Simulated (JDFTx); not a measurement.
# CuO (Pm-3m) in JDFTx: notebook, part 2 of 2

JDFTx 1.7.0 (patched build).

## (7) Band structure, PBE+U

bands.in reads:

```
lattice \
    4.8236215721     0.0000000000     0.0000000000 \
    0.0000000000     4.8236215721     0.0000000000 \
    0.0000000000     0.0000000000     4.8236215721
coords-type Cartesian
ion Cu     0.0000000000     0.0000000000     0.0000000000 1
ion O      2.4118107861     2.4118107861     2.4118107861 1

ion-species pseudo/Cu.upf
ion-species pseudo/O.upf
elec-cutoff 46 368
elec-ex-corr gga-PBE
elec-smearing Fermi 0.0018374661
elec-n-bands 19
add-U Cu d 0.293995
electronic-minimize nIterations 30 energyDiffThreshold 1e-06
davidson-band-ratio 1.3
forces-output-coords Cartesian
include path.kpoints
symmetries none
fix-electron-density run.$VAR

dump-name bands.$VAR
dump End Ecomponents EigStats BandEigs Kpoints Forces
```

path.kpoints reads:

```
kpoint +0.0000000000 +0.0000000000 +0.0000000000 0.020000000000
kpoint +0.0000000000 +0.0833333333 +0.0000000000 0.020000000000
kpoint +0.0000000000 +0.1666666667 +0.0000000000 0.020000000000
kpoint +0.0000000000 +0.2500000000 +0.0000000000 0.020000000000
kpoint +0.0000000000 +0.3333333333 +0.0000000000 0.020000000000
kpoint +0.0000000000 +0.4166666667 +0.0000000000 0.020000000000
kpoint +0.0000000000 +0.5000000000 +0.0000000000 0.020000000000
kpoint +0.0833333333 +0.5000000000 +0.0000000000 0.020000000000
kpoint +0.1666666667 +0.5000000000 +0.0000000000 0.020000000000
kpoint +0.2500000000 +0.5000000000 +0.0000000000 0.020000000000
kpoint +0.3333333333 +0.5000000000 +0.0000000000 0.020000000000
kpoint +0.4166666667 +0.5000000000 +0.0000000000 0.020000000000
kpoint +0.5000000000 +0.5000000000 +0.0000000000 0.020000000000
kpoint +0.4444444444 +0.4444444444 +0.0000000000 0.020000000000
kpoint +0.3888888889 +0.3888888889 +0.0000000000 0.020000000000
kpoint +0.3333333333 +0.3333333333 +0.0000000000 0.020000000000
kpoint +0.2777777778 +0.2777777778 +0.0000000000 0.020000000000
kpoint +0.2222222222 +0.2222222222 +0.0000000000 0.020000000000
kpoint +0.1666666667 +0.1666666667 +0.0000000000 0.020000000000
kpoint +0.1111111111 +0.1111111111 +0.0000000000 0.020000000000
kpoint +0.0555555556 +0.0555555556 +0.0000000000 0.020000000000
kpoint +0.0000000000 +0.0000000000 +0.0000000000 0.020000000000
kpoint +0.0454545455 +0.0454545455 +0.0454545455 0.020000000000
kpoint +0.0909090909 +0.0909090909 +0.0909090909 0.020000000000
kpoint +0.1363636364 +0.1363636364 +0.1363636364 0.020000000000
kpoint +0.1818181818 +0.1818181818 +0.1818181818 0.020000000000
kpoint +0.2272727273 +0.2272727273 +0.2272727273 0.020000000000
kpoint +0.2727272727 +0.2727272727 +0.2727272727 0.020000000000
kpoint +0.3181818182 +0.3181818182 +0.3181818182 0.020000000000
kpoint +0.3636363636 +0.3636363636 +0.3636363636 0.020000000000
kpoint +0.4090909091 +0.4090909091 +0.4090909091 0.020000000000
kpoint +0.4545454545 +0.4545454545 +0.4545454545 0.020000000000
kpoint +0.5000000000 +0.5000000000 +0.5000000000 0.020000000000
kpoint +0.4500000000 +0.5000000000 +0.4500000000 0.020000000000
kpoint +0.4000000000 +0.5000000000 +0.4000000000 0.020000000000
kpoint +0.3500000000 +0.5000000000 +0.3500000000 0.020000000000
kpoint +0.3000000000 +0.5000000000 +0.3000000000 0.020000000000
kpoint +0.2500000000 +0.5000000000 +0.2500000000 0.020000000000
kpoint +0.2000000000 +0.5000000000 +0.2000000000 0.020000000000
kpoint +0.1500000000 +0.5000000000 +0.1500000000 0.020000000000
kpoint +0.1000000000 +0.5000000000 +0.1000000000 0.020000000000
kpoint +0.0500000000 +0.5000000000 +0.0500000000 0.020000000000
kpoint +0.0000000000 +0.5000000000 +0.0000000000 0.020000000000
kpoint +0.5000000000 +0.5000000000 +0.0000000000 0.020000000000
kpoint +0.5000000000 +0.5000000000 +0.0833333333 0.020000000000
kpoint +0.5000000000 +0.5000000000 +0.1666666667 0.020000000000
kpoint +0.5000000000 +0.5000000000 +0.2500000000 0.020000000000
kpoint +0.5000000000 +0.5000000000 +0.3333333333 0.020000000000
kpoint +0.5000000000 +0.5000000000 +0.4166666667 0.020000000000
kpoint +0.5000000000 +0.5000000000 +0.5000000000 0.020000000000
```

Potentials or basis: PseudoDojo-SR-PBE-0.5-standard with smoothed tails.

Launch:

```
jdftx -c 1 -i bands.in -o bands.out
```

Output:

```text
*************** JDFTx 1.7.0 (patched build) ***************

Input parsed successfully to the following command list (including defaults):
[... the input with its defaults ...]

---------- Initializing the Grid ----------
R =
[      4.82362            0            0  ]
[            0      4.82362            0  ]
[            0            0      4.82362  ]
unit cell volume = 112.233
G =
[    1.30259          0          0  ]
[          0    1.30259          0  ]
[          0          0    1.30259  ]
Minimum fftbox size, Smin = [  44  44  44  ]
Chosen fftbox size, S = [  48  48  48  ]

---------- Initializing tighter grid for wavefunction operations ----------
R =
[      4.82362            0            0  ]
[            0      4.82362            0  ]
[            0            0      4.82362  ]
unit cell volume = 112.233
G =
[    1.30259          0          0  ]
[          0    1.30259          0  ]
[... 43 lines left out ...]
Optimum gaussian width for ewald sums = 1.714398 bohr.
Real space sum over 1331 unit cells with max indices [  5  5  5  ]
Reciprocal space sum over 2197 terms with max indices [  6  6  6  ]

---------- Allocating electronic variables ----------
Reading n from file 'run.n' ... done
Reading rhoAtom from file 'run.rhoAtom' ... done
Initializing wave functions:  linear combination of atomic orbitals
Note: number of bands (19) exceeds available atomic orbitals (14)

----------- Band structure minimization -------------
Minimization will be done independently for each quantum number.

---- Minimization of quantum number:     0  [ +0.0000000 +0.0000000 +0.0000000 ]  0.040000000 ----
BandDavidson: Iter:   0  Eband: +0.069499776709423
BandDavidson: Iter:   1  Eband: +0.046792572095654  dEband: -2.270720e-02
BandDavidson: Iter:   2  Eband: +0.044101725420986  dEband: -2.690847e-03
BandDavidson: Iter:   3  Eband: +0.043941357225385  dEband: -1.603682e-04
[... 562 lines of inner loops ...]
BandDavidson: Iter:   4  Eband: +0.024216558714335  dEband: -4.416820e-06
BandDavidson: Iter:   5  Eband: +0.024216077752724  dEband: -4.809616e-07
BandDavidson: Converged (dEband<1.000000e-06)
	FillingsUpdate:  mu: +0.564189535  nElectrons: 25.000000
WARNING: these k-points are no uniform mesh, so that mu and the fillings of partly filled bands are only those of these points: take mu from the calculation that made the density or potential.

Dumping 'bands.eigStats' ...
	eMin: -3.496584 at state 42 ( [ +0.000000 +0.500000 +0.000000 ] spin 0 )
	HOMO: +0.563505 at state 47 ( [ +0.500000 +0.500000 +0.333333 ] spin 0 )
	mu  : +0.564190
	LUMO: +0.565448 at state 8 ( [ +0.166667 +0.500000 +0.000000 ] spin 0 )
	eMax: +1.601846 at state 9 ( [ +0.250000 +0.500000 +0.000000 ] spin 0 )
	HOMO-LUMO gap: +0.001942
	Optical gap  : +0.007081 at state 33 ( [ +0.450000 +0.500000 +0.450000 ] spin 0 )
Done!
[note: mu, HOMO and LUMO in a band run belong to the points of the path alone and aren't those of the crystal]
```

Results:

* Band gap along the path: none (metal or under the smearing width)

Levels at the corners of the path, in eV from the Fermi level:
| point | band 11 | band 12 | band 13 | band 14 | band 15 |
| --- | --- | --- | --- | --- | --- |
| Γ | -1.70 | -1.70 | -1.70 | 2.18 | 17.26 |
| X | -2.00 | 0.51 | 0.51 | 7.87 | 9.48 |
| M | -3.88 | -2.76 | -0.70 | 6.79 | 12.92 |
| Γ | -1.70 | -1.70 | -1.70 | 2.18 | 17.26 |
| R | 0.35 | 0.35 | 0.35 | 8.16 | 8.16 |
| X | -2.00 | 0.51 | 0.51 | 7.87 | 9.48 |
| M | -3.88 | -2.76 | -0.70 | 6.79 | 12.92 |
| R | 0.35 | 0.35 | 0.35 | 8.16 | 8.16 |

Caveat: an odd number of electrons without spin polarisation forces a metal; a magnetic or distorted state may lie lower; the run has no spin polarisation; U without spin polarisation on a metal has little footing.

## (8) For comparison

An earlier run on the cell as given: functional PBE; potentials or basis PseudoDojo-SR-PBE-0.5-standard with smoothed tails; cutoff 1252 eV; density cutoff 10014 eV; k mesh 10 × 10 × 10; occupations fermi-dirac, width 0.05 eV; no spin polarisation.

* Pressure: 20.5 GPa
* Band gap on the k mesh: none (metal or under the smearing width)
* Loewdin charges: Cu +1.00; O -0.87 e
